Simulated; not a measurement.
Runs of the program on C. Symmetry: P4/mmm, No. 123, tetragonal system. The conventional cell has a = 4.255 Å, b = 4.255 Å, c = 1.282 Å, α = 90.00°, β = 90.00°, γ = 90.00°. Around C (site symmetry 4/mmm) lie 2 C at 1.28 Å. The cell was built by a generator and needn't be a form met in nature.

```tsv
task	level	potentials or basis	cell	k mesh	cutoff (eV)	points for each segment of the path	mesh quality	gap on the mesh (eV)	pressure (GPa)	V0 of scaled cells (Å³/atom)	B0 (GPa)
single point	r2SCAN0	built-in PAW	as given	4 × 4 × 11	500	-	coarse	none	-	-	-
band structure	LDA	built-in PAW	as given	4 × 4 × 11	420	14	coarse	none	-1.2	-	-
relaxation of cell and atoms	PBE	built-in PAW	relaxed	6 × 6 × 20	420	-	not flagged	none	0.0	-	-
equation of state	PBE	built-in PAW soft_1	as given	6 × 6 × 20	420	-	not flagged	-	-	23.27	95
band structure	PBE	built-in PAW	as given	4 × 4 × 11	420	14	coarse	none	0.6	-	-
band structure	PBEsol	built-in PAW	as given	4 × 4 × 11	420	14	coarse	none	(a)	-	-
band structure	revPBE	built-in PAW	as given	4 × 4 × 11	420	14	coarse	none	1.5	-	-
equation of state	PBE	built-in PAW	as given	6 × 6 × 20	420	-	not flagged	-	-	23.27	95
```

Alike in all rows: no spin polarisation; smearing fermi-dirac 0.05 eV.

Q: Fill in the values left out.

A: (a) 0.3.

Caveats: some runs use coarse meshes; the PAW data sets come from PBE, with cores solved anew for the run's functional, which leaves a small shift of forces and pressure (some runs); the cell was scaled at fixed shape and fractional positions, which overstates the stiffness of a crystal with free parameters, most of all of layers and chains (some runs); the volume moved by over 15 % (some runs); the plane-wave basis is chosen anew once the cell has moved, so the energies of steps on either side of that aren't comparable (some runs); the potentials were made for another functional, which shifts forces and pressure (some runs).

A k mesh can miss the band edges.

A gap of «none» marks a metal or a gap under the smearing width.

Not every run made on this cell is shown here.

Wall-clock times: PBE band structure, 0.75 s on 2 threads; PBEsol band structure, 0.78 s on 2 threads; LDA band structure, 0.89 s on 2 threads; revPBE band structure, 0.94 s on 2 threads; PBE equation of state (2 runs), 6.5 to 8.4 s each on one thread; r2SCAN0 single point, 8.1 s on 2 threads; PBE cell relaxation, 11 s on 2 threads. They ran on Arm Neoverse V1 or Intel Xeon at 2.3 GHz. The times give a sense of scale, and aren't a controlled comparison. The hosts were shared with other jobs. The program was a development build.
